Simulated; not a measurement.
Method: PBE, scalar-relativistic; no spin polarisation; PAW, 420 eV, 10×10×10 k-mesh, Gaussian smearing of 0.05 eV; PAW files: the program's generated set soft_2.

The calculation on XZn, where X is one element, gave:

```json
{
 "Space group": "Pm-3m (No. 221)",
 "Conventional cell": "a = 3.587 Å, b = 3.587 Å, c = 3.587 Å, α = 90.00°, β = 90.00°, γ = 90.00°",
 "Volume": "23.08 Å³/atom",
 "Band gap": "zero (metallic)",
 "Density of states at the Fermi level": "about 0.8 states/(eV·atom)",
 "Bader charges": "X 1.08; Zn -1.08 e",
 "f electrons (orthogonalised atomic orbitals)": "X 13.78",
 "Formation energy from the elements (0 K, uncorrected)": "-0.32 eV/atom",
 "Bulk modulus (Birch–Murnaghan)": "43 GPa",
 "Pressure derivative B0′": "5.1"
}
```

Sites: X on 1a, Zn on 1b.

Q: Which element is X?
A. Tm
B. Er
C. Yb
D. Lu

A: C. X is Yb, so the compound is YbZn.

The start was a prototype's sites filled with these elements; the Crystallography Open Database holds the compound in this structure.

Without a U the 4f levels of Yb lie too near the Fermi level, so their share of the states there, and what hangs on it, is overstated. Spin–orbit coupling, which matters for such heavy elements, is left out. Spin polarisation wasn't allowed in this run, so with an open shell this may not be the ground state.

Time and hardware: 8 of the runs behind this (PBE single point; inputs of 2 atoms) needed 1.9 to 12 s of wall time each (median 2.6 s), on 2 threads of Arm Neoverse V1. Launch command: `dft run input.yaml --threads 2 --pin off --max-ram 2662MiB --backend cpu --events-out ev --progress --plain --runs-dir out`. The hosts were shared, so the times are rough. The program was a development build.
